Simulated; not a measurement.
Energy ranking of MnB5 structures

Method: DFT PBE, scalar-relativistic, plane waves, PAW. Settings: cutoff 420 eV, Γ-centred meshes spaced at most about 0.3 Å⁻¹, and about 0.25 Å⁻¹ or finer for metals (2π included), Gaussian smearing. Spin is collinear in cells that carry moments; the others ran without spin or lost their moments.

Energies over the elements count from the elements' standard structures at the same level, with no fitted energy shifts.

These are static total energies at zero pressure. Larger cells and other orderings weren't all tried, so the list isn't exhaustive. A magnetic state wasn't ruled out in cells without spin, among them P-6m2 at 9.5 Å³/atom. The magnetic state reached may not be the lowest.

Invented guesses were relaxed alike, and ends that match in structure, energy and magnetic state were merged. ΔE counts from the first row. Coordination counts B atoms around Mn (those within 1.25 times the shortest such distance or 1.15 times the sum of covalent radii; a plus sign parts nearer from farther groups). The ends were matched against large subsets of the Crystallography Open Database and the Materials Project, so a missing match doesn't prove that a structure is unreported.

```
#                         reached from  type and space group  atoms  Å³/atom  coordination  ΔE (meV/atom)  gap on mesh (eV)           moments  in databases
1  a cell proposed by chemical analogy        R-3m (No. 166)      6      7.4        Mn 6+6              0              0.00  parallel, 1.8 μB      no match
2  a cell proposed by chemical analogy        R-3m (No. 166)      6      7.2        Mn 6+6             33              0.00              none      no match
3  a cell proposed by chemical analogy       P-6m2 (No. 187)      6      7.5         Mn 12             45              0.00  parallel, 2.0 μB      no match
4                          random cell       P-6m2 (No. 187)      6      9.5          Mn 6            232              0.00              none      no match
5                          random cell      P6/mmm (No. 191)      6      7.4          Mn 6            700              0.00  parallel, 2.0 μB      no match
```

The lowest: Space group R-3m (No. 166), trigonal, a = 2.922 Å, c = 18.061 Å. Around Mn lie 6 B at 2.19 Å and 6 B at 2.39 Å; B on a site of symmetry -3m is surrounded by 2 B at 1.61 Å; B on a site of symmetry 3m is surrounded by 1 B at 1.61 Å, 3 B at 1.71 Å and 3 Mn at 2.19 Å; B on a second site of symmetry 3m has 3 B at 1.71 Å, 3 B at 2.14 Å and 3 Mn at 2.39 Å. Its energy over the elements is +0.09 eV/atom. The separate elements lie lower, so it is unstable against them. An observed structure of this formula, if there is one, may be missing.

```
Mn B
1.0
     1.46112    0.84358    6.02046
    -1.46112    0.84358    6.02046
     0.00000   -1.68715    6.02046
Mn B
1 5
Direct
  0.00000 0.00000 0.00000
  0.50000 0.50000 0.50000
  0.58910 0.58910 0.58910
  0.41090 0.41090 0.41090
  0.23934 0.23934 0.23934
  0.76066 0.76066 0.76066
```

The second: Space group R-3m (No. 166), trigonal, a = 2.904 Å, c = 17.853 Å. Mn has 6 B at 2.16 Å and 6 B at 2.39 Å; B on a site of symmetry -3m has 2 B at 1.61 Å and 6 B at 2.10 Å; around B on a site of symmetry 3m lie 1 B at 1.61 Å, 3 B at 1.71 Å and 3 Mn at 2.16 Å; B on a second site of symmetry 3m is surrounded by 3 B at 1.71 Å, 3 B at 2.10 Å and 3 Mn at 2.39 Å. Counting B atoms around Mn, the first and the second both have Mn 6+6. The first and the second both hold B–B nets. The first is the arrangement of the second with parallel moments up to 1.8 μB. Cells relaxed within their symmetry can be saddle points.

```cif
data_structure
_symmetry_space_group_name_H-M 'R-3m:H'
_symmetry_Int_Tables_number 166
_cell_length_a 2.9040
_cell_length_b 2.9040
_cell_length_c 17.8535
_cell_angle_alpha 90.000
_cell_angle_beta 90.000
_cell_angle_gamma 120.000
_cell_volume 130.39
loop_
_atom_site_label
_atom_site_type_symbol
_atom_site_symmetry_multiplicity
_atom_site_Wyckoff_symbol
_atom_site_fract_x
_atom_site_fract_y
_atom_site_fract_z
_atom_site_occupancy
Mn1 Mn 3 a 0.00000 0.00000 0.00000 1
B1 B 3 b 0.33333 0.66667 0.16667 1
B2 B 6 c 0.33333 0.66667 0.25671 1
B3 B 6 c 0.00000 0.00000 0.23768 1
```

Some candidate types were left out of the draw beforehand, so a known form may be missing.
